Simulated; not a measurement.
Computed with an electronic-structure code, DFT PBE, scalar-relativistic, plane waves, PAW. All cells share a 420 eV cutoff and Γ-centred k meshes spaced at most about 0.3 Å⁻¹ (2π included). No spin polarisation in the final relaxations.

Temperature and zero-point effects are left out.

Two forms of Zn3CdSe4 were relaxed alike.

A.

```xyz
8
Lattice="4.1199 0.0000 0.0000 0.0000 4.1199 0.0000 0.0000 0.0000 11.7789" Properties=species:S:1:pos:R:3 pbc="T T T"
Zn    0.0000    0.0000    0.0000
Zn    2.0600    2.0600    8.9633
Zn    2.0600    2.0600    2.8156
Cd    0.0000    0.0000    5.8894
Se    2.0600    0.0000   10.3716
Se    0.0000    2.0600    7.5660
Se    2.0600    0.0000    4.2129
Se    0.0000    2.0600    1.4073
```

B.

```xyz
8
Lattice="-2.9248 2.9248 5.8341 2.9248 -2.9248 5.8341 2.9248 2.9248 -5.8341" Properties=species:S:1:pos:R:3 pbc="T T T"
Zn    2.9248    0.0000    2.9171
Zn    0.0000    0.0000    5.8341
Zn    0.0000    2.9248    2.9171
Cd    0.0000    0.0000    0.0000
Se    1.5397    1.5397   -1.5242
Se    1.3851   -1.3851    7.3583
Se    1.3851    1.3851    4.3099
Se   -1.3851    1.3851    7.3583
```

Question: Which form is favoured at zero pressure, and by what margin per atom?

Answer: They are level within the accuracy (2 meV/atom apart, with B the lower in these runs). A has Zn and Cd ordered on zinc blende sites, space group P-4m2 (No. 115), 25.0 Å³/atom and a gap of 0.89 eV on its mesh; B has Zn and Cd ordered on zinc blende sites, space group I-42m (No. 121), 25.0 Å³/atom and a gap of 0.93 eV. Counting Se atoms around Cd and Zn (those within 1.25 times the shortest such distance or 1.15 times the sum of covalent radii), A and B both have Zn 4, Cd 4. Both come from invented guesses.

Kohn–Sham gaps at this level usually fall short of measured ones. Cells relaxed within their symmetry can be saddle points.

The calculation gives no meaningful preference between the two cation orderings. Zn and Cd are isovalent and keep fourfold coordination by Se in both forms, so the orderings differ mainly in how they accommodate the longer Cd–Se bonds. In A, Cd fills whole layers, leaving half the Se atoms bonded only to Zn and the other half equally to Zn and Cd. In B, every Se has one Cd neighbour and the rest Zn. Small Se displacements relieve the bond-length mismatch in either pattern, which probably explains the near-equal energies and volumes. This weak ordering tendency fits the substitutional disorder familiar in (Zn,Cd)Se alloys.

The similar gaps are also expected, since both forms should have Se p states at the valence edge and largely cation s states at the conduction edge. The slightly smaller gap of A may reflect the valence-band splitting caused by its layering. Whether either ordering is stable against separation into ZnSe and CdSe remains untested.

Of two of the runs behind this (PBE cell relaxation; inputs of 8 atoms), the shorter took 4.9 min of wall time and the longer 5.4 min, on one thread of Arm Neoverse V2. Launch command: `dft run input.yaml --threads 1 --pin off --max-ram 2560MiB --backend cpu --events-out ev --progress --plain --runs-dir out`. The hosts were shared, and the program was a development build.
